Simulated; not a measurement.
**Two states of GdHO**

```xyz
6
Lattice="3.5851 0.0000 0.0000 0.0000 3.6923 0.0000 1.3670 0.0000 6.1273" Properties=species:S:1:pos:R:3 pbc="T T T"
O     0.9106    0.9231    1.4460
O     4.0416    2.7692    4.6813
H     0.7935    0.9231    2.3835
H     4.1587    2.7692    3.7438
Gd    2.2696    0.9231    5.0305
Gd    2.6826    2.7692    1.0968
```

Method: PBE, with U = 7.42 eV and J = 0.7 eV on Gd f (all-electron-ortho-atomic projectors); PAW, plane waves to 420 eV, 5×5×3 (shifted by 0.5, 0.5, 0 steps) mesh, fermi-dirac occupations (width 0.1 eV), atoms fixed.

State A: Gd5 up, Gd6 up (collinear spin). State B: Gd5 up, Gd6 down (collinear spin).

Problem. Compare the two self-consistent states.

Solution. State B is lower by 9.6 meV an atom at zero smearing; in free energy at this smearing B lies -8.2 meV an atom from A. So small a gap isn't resolved on this mesh where a state is a metal.

| state | free energy (meV/atom) | largest moment in a small sphere (μB) | net moment (μB/cell) | gap on mesh (eV) | pressure (GPa) | largest force (eV/Å) |
| --- | --- | --- | --- | --- | --- | --- |
| A | 8.2 | 7.01 | 14.63 | metal | 3.7 | 2.81 |
| B | 0.0 | 7.05 | 0.00 | metal | 3.3 | 2.79 |

Origin: a known structure type with other elements, at an estimated volume, so it need not be a known compound. Caveats: another magnetic order, which this cell may not hold, can open a gap; the k mesh is coarse if the cell is a metal; atoms or cell far from equilibrium.

Of two timed runs behind this (inputs of 6 atoms), the shorter took 99 s of wall time and the longer 1.7 min, on one thread (processor not recorded). The program was a development build.
